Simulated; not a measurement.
## LuSi2Ru2, settings compared

The input file (plane waves):

```yaml
crystal:
  lattice:
    - [0.0, 4.123557, 0.0]
    - [4.123557, 0.0, 0.0]
    - [2.061779, 2.061779, -4.791182]
  atoms:
    - { symbol: Ru, position: [0.75, 0.25, 0.5] }
    - { symbol: Ru, position: [0.25, 0.75, 0.5] }
    - { symbol: Lu, position: [0.0, 0.0, 0.0] }
    - { symbol: Si, position: [0.375, 0.375, 0.25] }
    - { symbol: Si, position: [0.625, 0.625, 0.75] }
  symmetry: { tolerance: 0.0003 }
kpoints:
  mp_grid: { grid: [5, 5, 5], shift: [0, 0, 0] }
magnetization:
  spin_polarized: false
scf:
  occupations: { method: fermi_dirac }
hamiltonian:
  pseudopotentials: { kind: paw }
  xc: r2scan
basis:
  ecutwfc: 500
output:
  forces: true
  stress: true
  eigenvalues: true
  write_density: true
  write_potential: true
  elf: true
  volumetric_format: npy
relax:
  max_steps: 40
  cell: {}
```

Run with:

```bash
dft run input.yaml --threads 1 --pin off --max-ram 2560MiB --backend cpu --events-out ev --progress --plain --runs-dir out
```

Origin of the cell: a known structure type with other elements, at an estimated volume, so it need not be a known compound.

The smearing width isn't typed, so it takes its default of 0.1 eV.

Output of this run (shortened):

```
Pseudopotentials: kind: paw
Pseudopotential: Ru, paw, valence charge 16, recommended cutoff 500 eV (meta_gga), Ru.paw
Pseudopotential: Lu, paw, valence charge 25, recommended cutoff 500 eV (meta_gga), Lu.paw
Pseudopotential: Si, paw, valence charge 4, recommended cutoff 500 eV (meta_gga), Si.paw
Functional definition: r2SCAN
  exchange = r2scan_x(k0 = k0, k1 = k1, a1 = a1)
  correlation = r2scan_c
Crystal: 5 atoms, lattice volume = 81.468 Å³
Basis set: ecut = 500 eV, 2081 PW (Γ), exchange–correlation on 128×128×180 points (64 copies of the dense FFT grid, shifted against one another)
Bands: 39, of which v1, the nominal top of the filled ones, is band 33 counted from 1 (32 counted from 0)
Symmetry: 16 space group operations
[… 11 lines left out …]
Initial density: superposition of atomic densities (neutral atoms: chi_scale 0, normalization atom), corrected by the library's trained network
Functional: x = r2scan, c = r2scan; τ floored in thin density (d = 2e-4 eV/Å³)
SCF iter   1: F=—  HF=-27807.882360 eV  Δρ=9.29e-3  dr2=6.84e-2  dr2_τ=5.57e-2
SCF iter   2: F=—  HF=-27807.899139 eV  Δρ=5.98e-3  dr2=3.30e-2  dr2_τ=3.12e-3  defer=1
SCF iter   3: F=—  HF=-27807.890191 eV  Δρ=3.98e-3  dr2=1.52e-2  dr2_τ=4.24e-4  defer=1
SCF iter   4: F=—  HF=-27807.889127 eV  Δρ=1.07e-3  dr2=2.83e-3  dr2_τ=1.69e-4  defer=1
SCF iter   5: F=—  HF=-27807.888974 eV  Δρ=4.70e-4  dr2=1.96e-4  dr2_τ=1.35e-5  defer=1
SCF iter   6: F=—  HF=-27807.889025 eV  Δρ=1.89e-4  dr2=6.90e-5  dr2_τ=1.85e-6  defer=1
SCF iter   7: F=—  HF=-27807.889033 eV  Δρ=6.66e-5  dr2=6.70e-6  dr2_τ=4.86e-7  defer=1
SCF iter   8: F=—  HF=-27807.889034 eV  Δρ=2.40e-5  dr2=7.43e-7  dr2_τ=3.08e-8  defer=1
SCF iter   9: F=-27807.889034 eV  HF=-27807.889034 eV  Δρ=7.94e-6  dr2=8.15e-8  dr2_τ=3.48e-9
relax step   1: F+E_penalty+E_count = -27807.889034 eV  Δ(F+E_penalty+E_count) = +0.000e0 eV  max|allowed force component| = 9.128e-1 eV/Å  Δτ_max = 0.0000 Å  P = -3.252 GPa  Ω = 81.468 Å³  ( […]
relax step   2: F+E_penalty+E_count = -27807.941582 eV  Δ(F+E_penalty+E_count) = -5.255e-2 eV  max|allowed force component| = 2.823e-1 eV/Å  Δτ_max = 0.0353 Å  P = +0.298 GPa  Ω = 80.168 Å³ […]
relax step   3: F+E_penalty+E_count = -27807.946301 eV  Δ(F+E_penalty+E_count) = -4.719e-3 eV  max|allowed force component| = 2.212e-2 eV/Å  Δτ_max = 0.0173 Å  P = -0.293 GPa  Ω = 80.689 Å³ […]
relax step   4: F+E_penalty+E_count = -27807.946547 eV  Δ(F+E_penalty+E_count) = -2.458e-4 eV  max|allowed force component| = 4.602e-3 eV/Å  Δτ_max = 0.0021 Å  P = +0.044 GPa  Ω = 80.515 Å³ […]
relax step   5: F+E_penalty+E_count = -27807.946548 eV  Δ(F+E_penalty+E_count) = -1.459e-6 eV  max|allowed force component| = 2.303e-4 eV/Å  Δτ_max = 0.0000 Å  P = -0.000 GPa  Ω = 80.531 Å³ […]
relax step   6: F+E_penalty+E_count = -27807.946254 eV  Δ(F+E_penalty+E_count) = +2.936e-4 eV  max|allowed force component| = 2.615e-4 eV/Å  Δτ_max = 0.0000 Å  P = -0.001 GPa  Ω = 80.531 Å³  stress off target by 1.65e-3 GPa […]
SCF 6 converged in 7 iterations: F = -27807.946254 eV  dr2 = 2.82e-11
basis re-selected at this cell: Δ(F+E_penalty+E_count) = +2.936e-4 eV, ΔP = -0.001 GPa vs the last step (what re-selecting the basis moved, of the pressure what is left beyond the Pulay corre […]
SCF converged after 7 iterations
Free energy (F): -27807.946254 eV
Harris-Foulkes:  -27807.946254 eV  (|F-HF|=7.28e-12)
Internal energy: -27807.872457 eV  (E = F + TS)
E sigma→0 (E₀):  -27807.909356 eV
Entropy (-TS):   -0.073797 eV (-14.759 meV/atom)
Fermi energy:    16.199692 eV
--- Per-component energies (eV) ---
  E_band       = -215.529816
  E_kinetic    = 1540.898179
  E_local      = -10379.152499  (includes V_loc(G=0)·N_el)
  E_nonlocal   = 1305.987590
  E_hartree    = 4146.031088
  E_xc         = -691.325643
  E_vxc        = -934.088605  (∫ρ·V_xc dr)
  E_paw        = -15381.142814  (= ΣΔE_a)
  E_vpaw       = -99.722854  (= ΣTr[D̂ρ^β])
  E_aug_tail   = 0.000237  (compensation charges beyond the density's cutoff)
  E_vtau       = 58.486028  (kinetic-family band-sum trace: ∫τ·v_τ [+ j·A + Jᵃ·Aᵃ] dr)
  E_ewald      = -8349.071342
  E_core_change = -0.097254  (= ΣΔE_core)
  E_smearing   = -0.073797  (= −TS)
  Σ components = -27807.946254   (vs F -27807.946254, Δ=0.00e0)
--- Forces (eV/Å), atoms counted from 1 ---
  atom   1  Ru     0.000000     0.000000    -0.000000
  atom   2  Ru    -0.000000    -0.000000     0.000000
  atom   3  Lu    -0.000000     0.000000     0.000000
  atom   4  Si     0.000000     0.000000    -0.000262
  atom   5  Si    -0.000000    -0.000000     0.000262
  max |Σ_I F_I| component: 0.0 eV/Å
--- Stress (GPa, compression-positive) ---
       -0.001230      -0.000000       0.000000
       -0.000000      -0.001230       0.000000
        0.000000       0.000000      -0.001649
  P = ⅓ Tr σ = -0.0014 GPa (-0.014 kbar)
--- Relaxed structure (5 steps of the walk, 5 accepted, 1 SCFs on fresh bases) ---
  F+E_penalty+E_count = -27807.946254 eV   max|allowed force component| = 2.615e-4 eV/Å   (the final SCF, on the basis selected at the relaxed cell)
  cell:  # Å, volume = 80.5306 Å³
    - [-5.629e-15, 4.134095, 2.157e-7]
    - [4.134095, -5.629e-15, 2.157e-7]
    - [2.067048, 2.067048, -4.711944]
  atoms:
    - { symbol: Ru, position: [0.750000, 0.25, 0.5] }
    - { symbol: Ru, position: [0.25, 0.750000, 0.5] }
    - { symbol: Lu, position: [-1.448e-19, -1.448e-19, 2.896e-19] }
    - { symbol: Si, position: [0.369726, 0.369726, 0.260548] }
    - { symbol: Si, position: [0.630274, 0.630274, 0.739452] }
```

The same input was run again with these changes:

1. `hamiltonian.xc` r2scan → pbesol
2. `scf.occupations.width` default → 0.01
3. `scf.occupations.method` fermi_dirac → gaussian; `scf.occupations.width` default → 0.025
4. `basis.ecutwfc` 500 → "30 meV"; `scf.max_iter` default → 75

```
 run            end  SCF iterations  volume (Å³/atom)  max force component (eV/Å)  moment (μB)  ΔE(σ→0) (meV/atom)
base      converged              42             16.11                       0.000            –                   0
   1      converged              34             15.88                       0.007            –                   –
   2      converged              47             16.11                       0.000            –                1.07
   3      converged              47             16.11                       0.000            –                1.06
   4  input refused               0                 –                           –            –                   –
```

Energies are compared only where functional, datasets, charge and starting cell are the same.

Caveats of the base run: no moments, though an odd count or open d shells may carry them; no spin-orbit coupling, though heavy elements are present; the k mesh is coarse if the cell is a metal; the relaxation held the start's symmetry, so the end may be a saddle point.

The base run took 67 s of wall time on 1 CPU thread(s) of a shared host, from the program's own first density.
